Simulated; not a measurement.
Method: DFT PBE, scalar-relativistic, plane waves, PAW. All cells share a 420 eV cutoff and Γ-centred k meshes spaced at most about 0.3 Å⁻¹ (about 0.25 or finer for metals, 2π included). No spin polarisation.

All energies are static (0 K, no zero-point motion).

Two forms of La3Y2F were relaxed alike.

1.

```
La Y F
1.0
     6.03476    0.00000    0.00000
    -3.01738    5.22625    0.00000
     0.00000    0.00000    6.12563
La Y F
3 2 1
Direct
  0.00000 0.00000 0.00000
  0.33333 0.66667 0.00000
  0.66667 0.33333 0.00000
  0.33333 0.66667 0.50000
  0.66667 0.33333 0.50000
  0.00000 0.00000 0.50000
```

2.

```
La Y F
1.0
     3.51803    0.00000    0.00000
     0.00000    3.51803    0.00000
     0.00000    0.00000   14.59883
La Y F
3 2 1
Direct
  0.00000 0.00000 0.00000
  0.00000 0.00000 0.62395
  0.00000 0.00000 0.37605
  0.50000 0.50000 0.81190
  0.50000 0.50000 0.18810
  0.50000 0.50000 0.50000
```

Task: Which form is favoured at zero pressure, and by what margin per atom?

Result: Cell 2 is lower, by 0.49 eV/atom. Cell 1 has space group P6/mmm (No. 191), 32.2 Å³/atom and no gap on its mesh; cell 2 has space group P4/mmm (No. 123), 30.1 Å³/atom and no gap. Counting La or Y atoms around F (for each partner element, those within 1.25 times its shortest distance or 1.15 times the sum of covalent radii, where it is the nearest in units of that sum or under 1.3), cell 1 has F 2 and cell 2 has F 8. The denser one is the lower, and pressure would at first widen the difference. Both come from invented guesses.

Cells relaxed within their symmetry can be saddle points.
